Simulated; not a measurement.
## Relaxing Be2Tl

Level of theory: DFT PBE, scalar-relativistic, plane waves, PAW. Cutoff 420 eV, Γ-centred k mesh, Gaussian smearing, no spin polarisation in the final step.

The start puts Be2Tl on the sites of a reported Hg2Rh cell (P4/mmm, No. 123), with Tl in place of Rh, Be in place of Hg, at a guessed volume.

```xyz
3
Lattice="4.0414 0.0000 0.0000 0.0000 4.0414 0.0000 0.0000 0.0000 2.6623" Properties=species:S:1:pos:R:3 pbc="T T T"
Be    0.0000    2.0207    1.3312
Be    2.0207    0.0000    1.3312
Tl    0.0000    0.0000    0.0000
```

Cell and atoms relax at zero pressure; the relaxation can't lower the symmetry of the start. After a coarse first stage the cell is made exact in the group found at 0.06 Å.

The zero of energy is the elements' standard structures at the same level; no fitted shifts are applied.

Q: Describe the relaxed structure.

A: It keeps P4/mmm (No. 123), but not the shape of the type it started on. Conventional cell: a = 3.076 Å, c = 5.020 Å. Around Be lie 4 Be at 2.17 Å; Tl is coordinated by 8 Be at 2.94 Å and 4 Tl at 3.08 Å.

```
Be Tl
1.0
     3.07585    0.00000    0.00000
     0.00000    3.07585    0.00000
     0.00000    0.00000    5.02000
Be Tl
2 1
Direct
  0.00000 0.50000 0.50000
  0.50000 0.00000 0.50000
  0.00000 0.00000 0.00000
```

Q: What are its volume, energy, density and gap?

A: The volume per atom is 15.83 Å³, the density is 7.78 g/cm³ and the energy over the elements is 0.68 eV/atom. The gap on the 14×14×10 mesh is 0 eV (a metal).

The final run used a 14×14×10 mesh on its 3-atom cell and 0.10 eV smearing. For metals, differences of a few meV/atom aren't resolved. Spin–orbit coupling is left out. Symmetry constrained the relaxation, so the result can be a saddle point.

Cost: 4 runs of about 1.3 core-minutes in all, on Arm Neoverse V2 (shared hosts).